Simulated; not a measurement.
Input, command and steps of a relaxation.

```yaml
crystal:
  lattice:
    - [-2.1872137436, 2.1872137436, 7.4016790072]
    - [2.1872137436, -2.1872137436, 7.4016790072]
    - [2.1872137436, 2.1872137436, -7.4016790072]
  atoms:
    - { symbol: Ca, position: [0.0, 0.0, 0.0] }
    - { symbol: Cd, position: [0.75, 0.25, 0.5] }
    - { symbol: Cd, position: [0.25, 0.75, 0.5] }
    - { symbol: Sb, position: [0.36, 0.36, 0.0] }
    - { symbol: Sb, position: [0.64, 0.64, 0.0] }
basis:
  ecutwfc: 420
kpoints:
  mp_grid: { grid: [6, 6, 6] }
hamiltonian:
  xc: pbe
scf:
  occupations: { method: gaussian, width: 0.1 }
  lower_state_search: "off"
output:
  forces: true
  stress: true
  eigenvalues: true
relax:
  adjacent_minimum: "off"
  f_tol: 0.04
  max_steps: 70
  cell: { stress_tol: 0.4 }
```

```bash
dft run input.yaml --threads 1 --pin off --max-ram 2560MiB --backend cpu --events-out ev --progress --plain --runs-dir out
```

Computed with DFT PBE, scalar-relativistic, plane waves, PAW.

Of 7 frames 6 are shown, positions in Å and forces in eV/Å; the SCF threshold varies from step to step. Steps run on the plane waves of an earlier cell, with a Pulay correction in the pressure. The basis is chosen afresh for the last frame, the zero of the energies, and at times for earlier ones too; energy and pressure step there, also at an unchanged geometry.

```xyz
5
Lattice="-2.1872 2.1872 7.4017 2.1872 -2.1872 7.4017 2.1872 2.1872 -7.4017" Properties=species:S:1:pos:R:3:forces:R:3 pbc="T T T" step=1 free_energy_over_end_meV_per_atom=249.83 pressure_GPa=8.11
Ca    0.0000    0.0000    0.0000    0.0000    0.0000    0.0000
Cd    0.0000    2.1872    3.7008    0.0000    0.0000    0.0000
Cd    2.1872    0.0000    3.7008    0.0000    0.0000    0.0000
Sb    0.0000    0.0000    5.3292    0.0000    0.0000    3.3433
Sb    0.0000    0.0000    9.4741    0.0000    0.0000   -3.3433
5
Lattice="-2.2188 2.2188 7.5005 2.2188 -2.2188 7.5005 2.2188 2.2188 -7.5005" Properties=species:S:1:pos:R:3:forces:R:3 pbc="T T T" step=2 free_energy_over_end_meV_per_atom=44.57 pressure_GPa=1.24
Ca    0.0000    0.0000    0.0000    0.0000    0.0000    0.0000
Cd    0.0000    2.2188    3.7503    0.0000    0.0000    0.0000
Cd    2.2188    0.0000    3.7503    0.0000    0.0000    0.0000
Sb    0.0000    0.0000    5.6010    0.0000    0.0000    1.1337
Sb    0.0000    0.0000    9.4001    0.0000    0.0000   -1.1337
5
Lattice="-2.1947 2.1947 7.4349 2.1947 -2.1947 7.4349 2.1947 2.1947 -7.4349" Properties=species:S:1:pos:R:3:forces:R:3 pbc="T T T" step=3 free_energy_over_end_meV_per_atom=5.25 pressure_GPa=0.59
Ca    0.0000    0.0000    0.0000    0.0000    0.0000    0.0000
Cd    0.0000    2.1947    3.7174    0.0000    0.0000    0.0000
Cd    2.1947    0.0000    3.7174    0.0000    0.0000    0.0000
Sb    0.0000    0.0000    5.7096    0.0000    0.0000    0.3012
Sb    0.0000    0.0000    9.1601    0.0000    0.0000   -0.3012
5
Lattice="-2.1966 2.1966 7.4067 2.1966 -2.1966 7.4067 2.1966 2.1966 -7.4067" Properties=species:S:1:pos:R:3:forces:R:3 pbc="T T T" step=4 free_energy_over_end_meV_per_atom=1.40 pressure_GPa=0.25
Ca    0.0000    0.0000    0.0000    0.0000    0.0000    0.0000
Cd    0.0000    2.1966    3.7033    0.0000    0.0000    0.0000
Cd    2.1966    0.0000    3.7033    0.0000    0.0000    0.0000
Sb    0.0000    0.0000    5.7361    0.0000    0.0000    0.1235
Sb    0.0000    0.0000    9.0773    0.0000    0.0000   -0.1235
5
Lattice="-2.1937 2.1937 7.4143 2.1937 -2.1937 7.4143 2.1937 2.1937 -7.4143" Properties=species:S:1:pos:R:3:forces:R:3 pbc="T T T" step=5 free_energy_over_end_meV_per_atom=0.34 pressure_GPa=0.04
Ca    0.0000    0.0000    0.0000    0.0000    0.0000    0.0000
Cd    0.0000    2.1937    3.7072    0.0000    0.0000    0.0000
Cd    2.1937    0.0000    3.7072    0.0000    0.0000    0.0000
Sb    0.0000    0.0000    5.7752    0.0000    0.0000    0.0327
Sb    0.0000    0.0000    9.0535    0.0000    0.0000   -0.0327
5
Lattice="-2.1861 2.1861 7.4482 2.1861 -2.1861 7.4482 2.1861 2.1861 -7.4482" Properties=species:S:1:pos:R:3:forces:R:3 pbc="T T T" step=7 free_energy_over_end_meV_per_atom=0.00 pressure_GPa=-0.04
Ca    0.0000    0.0000    0.0000    0.0000    0.0000    0.0000
Cd    0.0000    2.1861    3.7241    0.0000    0.0000    0.0000
Cd    2.1861    0.0000    3.7241    0.0000    0.0000    0.0000
Sb    0.0000    0.0000    5.8221    0.0000    0.0000   -0.0143
Sb    0.0000    0.0000    9.0742    0.0000    0.0000    0.0143
```

The start puts this composition into another compound's structure type, which needn't suit it. At the end the space group is I4/mmm (tolerance 0.05 Å).

Time: 80 s on 1 thread of Arm Neoverse V2 (shared host), peak memory 0.48 GiB.

The k mesh is coarse.